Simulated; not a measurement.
Method: DFT PBE, scalar-relativistic, plane waves, PAW. All cells share a 420 eV cutoff and Γ-centred k meshes spaced at most about 0.3 Å⁻¹ (about 0.25 or finer for metals, 2π included). No spin polarisation in the final relaxations.

All energies are static (0 K, no zero-point motion).

Compare these two cells of Ti5AlN6, each relaxed at this level.

A.

Space group P4/mmm (No. 123). a = 2.981 Å, b = 2.981 Å, c = 12.734 Å, α = 90.00°, β = 90.00°, γ = 90.00°
| atom | site | symmetry | x | y | z |
| --- | --- | --- | --- | --- | --- |
| Ti | 2g | 4mm | 0.0000 | 0.0000 | 0.6702 |
| Ti | 2h | 4mm | 0.5000 | 0.5000 | 0.8317 |
| Ti | 1a | 4/mmm | 0.0000 | 0.0000 | 0.0000 |
| Al | 1d | 4/mmm | 0.5000 | 0.5000 | 0.5000 |
| N | 2g | 4mm | 0.0000 | 0.0000 | 0.8342 |
| N | 1c | 4/mmm | 0.5000 | 0.5000 | 0.0000 |
| N | 2h | 4mm | 0.5000 | 0.5000 | 0.3401 |
| N | 1b | 4/mmm | 0.0000 | 0.0000 | 0.5000 |

B.

Space group P-3m1 (No. 164). a = 2.980 Å, b = 2.980 Å, c = 14.694 Å, α = 90.00°, β = 90.00°, γ = 120.00°
```
atom  site  symmetry       x       y       z
  Ti    1a      -3m.  0.0000  0.0000  0.0000
  Ti    2d       3m.  0.6667  0.3333  0.1688
  Ti    2d       3m.  0.3333  0.6667  0.3322
  Al    1b      -3m.  0.0000  0.0000  0.5000
   N    2d       3m.  0.3333  0.6667  0.0837
   N    2c       3m.  0.0000  0.0000  0.2519
   N    2d       3m.  0.6667  0.3333  0.4227
```

**Question.** Which arrangement of the elements on these sites is preferred, and by what margin?

**Answer.** They are level within the accuracy (5 meV/atom apart, with B the lower in these runs). The two share one framework of sites and differ in which element sits where. A has Ti and Al ordered on rock salt sites, space group P4/mmm (No. 123), 9.4 Å³/atom and no gap on its mesh; B has Ti and Al ordered on rock salt sites, space group P-3m1 (No. 164), 9.4 Å³/atom and no gap. Counting N atoms around Al and Ti (those within 1.25 times the shortest such distance or 1.15 times the sum of covalent radii, 1.27 where that leaves under three), A and B both have Ti 6, Al 6. Both come from invented guesses.

The k mesh leaves some 4 meV/atom of noise in the energy of each metallic cell. Cells relaxed within their symmetry can be saddle points.

Cost: of two of the runs behind this (PBE cell relaxation; inputs of 12 atoms), the shorter needed 4.8 min of wall time and the longer 6.3 min, on one thread of Intel Xeon at 2.5 GHz (Skylake/Cascade Lake). Launch command: `dft run input.yaml --threads 1 --pin off --max-ram 2560MiB --backend cpu --events-out ev --progress --plain --runs-dir out`. The hosts were shared, and the program was a development build.
